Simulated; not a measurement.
Method: DFT PBE, scalar-relativistic, plane waves, PAW. All cells share a 420 eV cutoff and Γ-centred k meshes spaced at most about 0.3 Å⁻¹ (about 0.25 or finer for metals, 2π included). No spin polarisation.

Each guess is relaxed in cell and atoms at zero pressure, on a coarse mesh first where it starts far from rest and then on a converged one. The steps can't lower the symmetry of the start, but it can rise. Energies are static (0 K, no zero-point motion).

Two unrelaxed guesses for Al4Te:

A.

```yaml
crystal:
  lattice:
    - [0.00000, 5.05797, 5.05797]
    - [5.05797, 0.00000, 5.05797]
    - [5.05797, 5.05797, 0.00000]
  atoms:
    - { symbol: Al, position: [0.37613, 0.37613, 0.37613] }
    - { symbol: Al, position: [0.37613, 0.37613, 0.87162] }
    - { symbol: Al, position: [0.37613, 0.87162, 0.37613] }
    - { symbol: Al, position: [0.87387, 0.87387, 0.37838] }
    - { symbol: Al, position: [0.87387, 0.87387, 0.87387] }
    - { symbol: Al, position: [0.87162, 0.37613, 0.37613] }
    - { symbol: Al, position: [0.87387, 0.37838, 0.87387] }
    - { symbol: Al, position: [0.37838, 0.87387, 0.87387] }
    - { symbol: Te, position: [0.00000, 0.00000, 0.00000] }
    - { symbol: Te, position: [0.25000, 0.25000, 0.25000] }
```

B.

```yaml
crystal:
  lattice:
    - [-2.85499, 2.85499, 2.85499]
    - [2.85499, -2.85499, 2.85499]
    - [2.85499, 2.85499, -2.85499]
  atoms:
    - { symbol: Al, position: [0.50000, 0.50000, 0.50000] }
    - { symbol: Al, position: [0.50000, 0.00000, 0.00000] }
    - { symbol: Al, position: [0.00000, 0.00000, 0.50000] }
    - { symbol: Al, position: [0.00000, 0.50000, 0.00000] }
    - { symbol: Te, position: [0.00000, 0.00000, 0.00000] }
```

**Question.** Where do they end, and which end is lower?

**Answer.** A ends lower, by 0.35 eV/atom. A: Fd-3m at 25.9 Å³/atom → Fd-3m at 24.4 Å³/atom; B: Im-3m at 18.6 Å³/atom → Im-3m at 27.0 Å³/atom. Counting Al atoms around Te (those within 1.25 times the shortest such distance or 1.15 times the sum of covalent radii), the end of A has Te 4 and the end of B has Te 8. End of A. Conventional cell: a = 9.921 Å. Around Al lie 3 Al at 2.66 Å and 1 Te at 2.67 Å; around Te lie 4 Al at 2.67 Å. End of B. Conventional cell: a = 6.461 Å. Al is surrounded by 2 Te at 2.80 Å and 6 Al at 3.23 Å; Te is surrounded by 8 Al at 2.80 Å.

Ends held by symmetry can be saddle points. Neither end is the lowest form computed: that has space group I4/mmm (No. 139) and lies 206 meV/atom below the better end. Even the lowest of the cells shown lies +0.36 eV/atom against the elements. These runs have no spin–orbit coupling, which can matter for Te. Some candidate types were left out of the draw beforehand, so a known form may be missing.
